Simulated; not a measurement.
The calculation used DFT PBE, scalar-relativistic, plane waves, PAW. Cutoff 420 eV, Γ-centred meshes of about 0.25 Å⁻¹ or finer for metals and 0.3 Å⁻¹ for insulators (2π included), Gaussian smearing. No spin polarisation.

These are static total energies at zero pressure.

Two forms of Y2Hf2F were relaxed alike.

1. Space group P-4m2 (No. 115), tetragonal, a = 3.793 Å, c = 8.250 Å. Y is surrounded by 2 F at 2.39 Å, 5 Hf at 3.27–3.39 Å and 8 Y at 3.79–3.95 Å; Hf is surrounded by 4 Hf at 2.94 Å, 5 Y at 3.27–3.39 Å and 4 Hf at 3.79 Å; around F lie 4 Y at 2.39 Å.

2. Space group P3m1 (No. 156), trigonal, a = 3.376 Å, c = 11.656 Å. Y on its first site is surrounded by 1 F at 2.32 Å, 3 Hf at 3.34 Å and 6 Y at 3.38 Å; Y on its second site is surrounded by 3 F at 2.52 Å, 3 Hf at 3.28 Å and 6 Y at 3.38 Å; Hf on its first site is surrounded by 3 Hf at 3.09 Å, 3 Y at 3.28 Å and 6 Hf at 3.38 Å; Hf on its second site is surrounded by 3 Hf at 3.09 Å, 3 Y at 3.34 Å and 6 Hf at 3.38 Å; around F lie 1 Y at 2.32 Å and 3 Y at 2.52 Å.

Problem. Which would you expect to be lower, and how large is the difference?

Solution. Cell 2 is lower, by 12 meV/atom. Cell 1 has space group P-4m2 (No. 115), 23.7 Å³/atom and no gap on its mesh; cell 2 has space group P3m1 (No. 156), 23.0 Å³/atom and no gap. The denser one is the lower, and pressure would at first widen the difference. Both come from trial cells of a structure search.

The k mesh leaves some 4 meV/atom of noise in the energy of each metallic cell. These runs have no spin–orbit coupling, which can matter for Hf. A magnetic state wasn't ruled out in cells without spin, among them P-4m2. Cells relaxed within their symmetry can be saddle points.

Timing: of two of the runs behind this (PBE cell relaxation; inputs of 5 atoms), the shorter needed 1.8 min of wall time and the longer 2.2 min, on one thread of Intel Xeon Platinum 8259CL (Skylake/Cascade Lake). Launch command: `dft run input.yaml --threads 1 --pin off --max-ram 2560MiB --backend cpu --events-out ev --progress --plain --runs-dir out`. The hosts were shared, and the program was a development build.
